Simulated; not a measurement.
Theory: DFT PBE, scalar-relativistic, plane waves, PAW. All cells share a 420 eV cutoff and Γ-centred k meshes spaced about 0.3 Å⁻¹ or finer (0.25 for metals, 2π included). No spin polarisation.

This relaxed Al3Cl cell comes from a structure search over trial cells.

```xyz
8
Lattice="3.1809 0.0000 0.0000 -1.5904 2.7547 0.0000 0.0000 0.0000 18.0767" Properties=species:S:1:pos:R:3 pbc="T T T"
Al    0.0000    1.8365   12.8603
Al    0.0000    0.0000   14.8807
Al    1.5904    0.9182   17.0099
Al    1.5904    0.9182    5.2165
Al    0.0000    0.0000    3.1961
Al    0.0000    1.8365    1.0668
Cl    1.5904    0.9182   11.1746
Cl    0.0000    1.8365    6.9022
```

Wave vectors count in units of this cell's reciprocal vectors.

Question: Is it a true minimum?

Answer: It is unstable on this q mesh. The phonons on a 3×3×1 q mesh of the computed 8-atom cell go imaginary, to 37i cm⁻¹ at q = (0.00, 0.33, 0.00). (Phonon run: 12×12×2 k mesh, Gaussian smearing of 0.10 eV.) A kick in a repeat of the cell lowered it by 15 meV/atom on a coarse mesh, into P-1, which no converged run confirmed. The optical modes at Γ run from 29 to 433 cm⁻¹. Al on its first site has 3 Cl at 2.49 Å, 3 Al at 2.73 Å and 6 Al at 3.18 Å; Al on its second site is surrounded by 6 Al at 2.73–2.81 Å and 6 Al at 3.18 Å; Al on its third site has 6 Al at 2.81–2.82 Å and 6 Al at 3.18 Å; around Cl lie 3 Al at 2.49 Å.

Phonons of metals hang on the k mesh and the smearing.

Wall times, where recorded: PBE cell relaxation (8 atoms), 18 s on one thread; PBE phonon run, 2.3 min on 3 threads. They ran on AMD EPYC 9R45 (Zen 5). Launch command of the longer: `dft run input.yaml --threads 3 --pin off --max-ram 7680MiB --backend cpu --events-out ev --progress --plain --runs-dir out`. Each time covers all that its run computed. The hosts were shared with other jobs. The program was a development build.
